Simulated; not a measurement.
# Be4B: a short molecular-dynamics run

Aim: set Be4B (a distorted structure, 10 atoms, not relaxed) in motion for 20 steps of 0.5 fs under a Langevin thermostat at 900 K, and see how temperature, energy and positions respond.

Program: an electronic-structure code. Level of theory: DFT PBE, plane waves, PAW, scalar-relativistic, no spin polarisation. These are calculated values, not measurements.

The cell holds 10 atoms (B2Be8): a = 3.380 Å, b = 3.390 Å, c = 7.078 Å, α = 89.40°, β = 90.39°, γ = 90.04°.

As a file:

```xyz
10
Lattice="3.3799 -0.0012 -0.0116 -0.0012 3.3901 0.0178 -0.0242 0.0373 7.0781" Properties=species:S:1:pos:R:3 pbc="T T T"
Be    3.2685    0.0538    6.9599
Be    1.8530    1.4819    0.0456
Be    3.3605    1.6519    3.6213
Be    1.8538    0.0257    3.5588
B     3.2648    1.8250    1.1442
B     1.3598    3.4092    5.7007
Be    0.0575    0.1493    2.4041
Be    1.7683    1.7336    2.0669
Be    1.7897    1.8595    5.1451
Be    3.3432    0.3044    4.7806
```

The structure above is the start of the run; the results belong to its end.

```
                             quantity                             value
                               length                20 steps of 0.5 fs
     temperature, first and last step                    810 and 1741 K
             temperature, second half  mean 1563 K, from 1225 to 1741 K
        potential energy, second half      -116 meV/atom from the start
mean square displacement, second half              B 0.016, Be 0.015 Å²
```

Against a set 900 K the second half averages 1563 K, going from 1225 to 1741 K over that half; the potential energy of that half lies 116 meV/atom under the start, so the atoms have moved to lower-lying arrangements, and the energy set free heats the cell. No atom gets farther than 0.27 Å from its start, with the drift of the whole removed, against a typical distance of 1.8 Å between sites at the start. A run of 10 fs with 10 atoms shows the motion but fixes no equilibrium value. The k-mesh is coarse.

**Question.** Which input and command would start the first run of this session?

A: The one that was run. It is one of several that fit.

input.yaml reads:

```yaml
crystal:
  lattice:
    - [3.37989, -0.001154, -0.011561]
    - [-0.001154, 3.390115, 0.017842]
    - [-0.024193, 0.037337, 7.078106]
  atoms:
    - { symbol: Be, position: [0.974104, 0.005368, 0.984874] }
    - { symbol: Be, position: [0.548432, 0.437229, 0.006231] }
    - { symbol: Be, position: [0.998107, 0.481962, 0.512035] }
    - { symbol: Be, position: [0.552097, 0.002227, 0.503692] }
    - { symbol: B, position: [0.967304, 0.536874, 0.161887] }
    - { symbol: B, position: [0.408415, 0.996926, 0.803553] }
    - { symbol: Be, position: [0.019455, 0.040312, 0.339581] }
    - { symbol: Be, position: [0.525452, 0.508344, 0.291595] }
    - { symbol: Be, position: [0.534902, 0.540691, 0.726415] }
    - { symbol: Be, position: [0.994029, 0.082669, 0.676825] }
kpoints:
  mp_grid: { grid: [4, 4, 2] }
magnetization:
  spin_polarized: false
scf:
  occupations: { method: fermi_dirac, width: 0.1 }
hamiltonian:
  pseudopotentials: { kind: paw }
  xc: pbe
basis:
  ecutwfc: 420
md:
  timestep: 0.5
  n_steps: 20
  ensemble: nvt_langevin
  temperature: 900.0
  initial_velocities: maxwell_boltzmann
  seed: 470082
```

On the command line:

```console
$ dft run input.yaml --threads 2 --pin off --max-ram 2560MiB --backend cpu --events-out ev --progress --plain --runs-dir out
```

Timing: the run behind this (10 atoms in its input) took 32 s of wall time on 2 threads of Arm Neoverse N1. The host was shared with other jobs. The program was a development build.
